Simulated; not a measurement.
## Notes on FeBr2

```
Fe Br
1.0
     1.85576    3.21428    0.00000
    -1.85576    3.21428    0.00000
     0.00000    0.00000    6.20119
Fe Br
1 2
Direct
  0.00000 0.00000 0.00000
  0.33333 0.33333 0.25000
  0.66667 0.66667 0.75000
```

Level: PBE, with U_eff = 1.1 eV on Fe d (all-electron-ortho-atomic projectors), no spin polarisation; 420 eV; 10×10×6 Γ-centred mesh; fermi-dirac occupations (width 0.1 eV); the program, fixed geometry.

(1) What do density and ELF say about some of the short contacts?

(2) Which atom feels the largest force, and which way?

(3) What is the band gap?

(4) What is the character of the valence top and the conduction bottom?

Origin: a known structure type with other elements, at an estimated volume, so it need not be a known compound. Caveats: no spin polarisation, so a magnetic state may lie lower; atoms or cell far from equilibrium.

Results:

(1) Fe–Br at 2.64 Å: least valence density 0.25 e/Å³ and ELF 0.11 there. Both are smooth PAW fields, read partly inside the augmentation spheres.

(2) The largest is on Br2 (and as large on other atoms): 1.67 eV/Å, components (0.00, 0.00, -1.67). It makes 54° with the line to a nearest neighbour, Fe1 at 2.64 Å.

(3) The gap is 1.08 eV, indirect (the least direct gap found is 1.11 eV).

(4) Within 0.7 eV of the edges, the states project mainly on Fe d (92 %) below the gap and on Fe d (76 %) and Br p (22 %) above it.

Time and hardware: the run behind this (3 atoms in its input) took 32 s (wall time) on one thread (processor not recorded). The program was a development build.
